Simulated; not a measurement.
All cells: G0W0@PBE, full frequency by contour deformation, hard PAW set made for 700 eV, band sums completed; response cutoff 200 eV, empty bands to 110 eV before completion, primitive cells on a 4×4×4 mesh, no spin-orbit coupling. Band edges are those of the mesh. The build that completes the sums treats q → 0 its own way. The mesh is coarse, the sums aren't at the basis limit and many cells are compressed or hypothetical, so the values aren't those of the ambient crystals.

**Question.** Order these cells by the G0W0 correction to the gap between the Kohn-Sham band edges, largest first.
A. BeS (F-43m), 2 atoms, 14.0 Å³ an atom
B. Li2O (Fm-3m), 3 atoms, 7.4 Å³ an atom
C. SiO$_{2}$ (Fm-3m), 3 atoms, 7.1 Å³ an atom

**Answer.** B (2.97 eV), C (2.33 eV), A (1.53 eV).

This ran on a trial build of the method. Model cells at fixed atoms, which needn't be the relaxed known crystals.
